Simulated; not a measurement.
TlF (rocksalt), relaxed with r2SCAN, was run in a PAW code under altered settings. All numbers are computed, without spin polarisation but where a row says otherwise.

```xyz
2
Lattice="0.0000 2.7830 2.7830 2.7830 0.0000 2.7830 2.7830 2.7830 0.0000" Properties=species:S:1:pos:R:3 pbc="T T T"
Tl    0.0000    0.0000    0.0000
F     2.7830    2.7830    2.7830
```

The base run's other keys:
```yaml
kpoints:
  mp_grid: { grid: [4, 4, 4] }
hamiltonian:
  xc: hse06
scf:
  occupations: { method: fixed }
  n_extra_bands: 4
```

It takes 11 iterations with 869 plane waves at 420 eV and 8 k points, and leaves a mean stress of +1.83 GPa. The gap over this mesh is 2.985 eV.

Outcomes, with energy and stress as changes against the base:
```
                                  setting    outcome  ΔF (meV/atom)  Δ mean stress (GPa)  gap on the mesh (eV)  iterations
PBE hybrid, exx coeff 0.75, omega 0.5 1/Å  converged              –                 -1.0                 3.491          17
 PBE hybrid, exx coeff 0.3, omega 0.5 1/Å  converged              –                 -0.1                 2.639          10
 PBE hybrid, exx coeff 0.4, omega 0.3 1/Å  converged              –                 -0.3                 3.251          12
                       basis.ecutwfc: 600  converged           -3.4                  0.0                 2.984          11
        scf.mixing.preconditioner: kerker  converged            0.0                  0.0                 2.985          13
```
A dash marks a value that wasn't obtained or can't be compared. Stress is positive in compression.

- PBE hybrid, exx coeff 0.75, omega 0.5 1/Å. That is 75 % exact exchange, screened with ω = 0.5 1/Å, against HSE06's 25 % screened at 0.208 1/Å. The mean stress moves by -1.0 GPa and the gap on the mesh by +0.507 eV (to 3.491). Totals of different functionals aren't comparable.
- PBE hybrid, exx coeff 0.3, omega 0.5 1/Å. That is 30 % exact exchange, screened with ω = 0.5 1/Å, against HSE06's 25 % screened at 0.208 1/Å. The mean stress moves by -0.1 GPa and the gap on the mesh by -0.346 eV (to 2.639). Totals of different functionals aren't comparable.
- PBE hybrid, exx coeff 0.4, omega 0.3 1/Å. That is 40 % exact exchange, screened with ω = 0.3 1/Å, against HSE06's 25 % screened at 0.208 1/Å. The mean stress moves by -0.3 GPa and the gap on the mesh by +0.266 eV (to 3.251). Totals of different functionals aren't comparable.
- basis.ecutwfc: 600. 1459 plane waves in place of 869. The free energy moves by -3.4 meV an atom, the mean stress by 0.0 GPa and the gap on the mesh by 0.000 eV (to 2.984). The base cutoff was converged to that degree.

Within 1 meV an atom, 0.1 GPa and 0.005 eV of the base stay: scf.mixing.preconditioner: kerker.

Spin-orbit coupling is left out; in compounds of Pb, Bi, Tl or Hg it can lower a gap by up to about 1 eV, split its edges or invert the bands.

The stress of a hybrid is loosely converged in these runs.

The meshes of the hybrids are coarse, so their gaps aren't converged to the digits shown.

Cost: 6 timed runs behind this (inputs of 2 atoms) needed 11 to 16 s of wall time each (median 12 s), on 4 threads (processor not recorded). Of these: HSE06 single point, 12 s. Launch command: `dft run input.yaml --threads 4 --pin off --max-ram 3686MiB --backend cpu --events-out ev --progress --plain --runs-dir out`. The program was a development build.
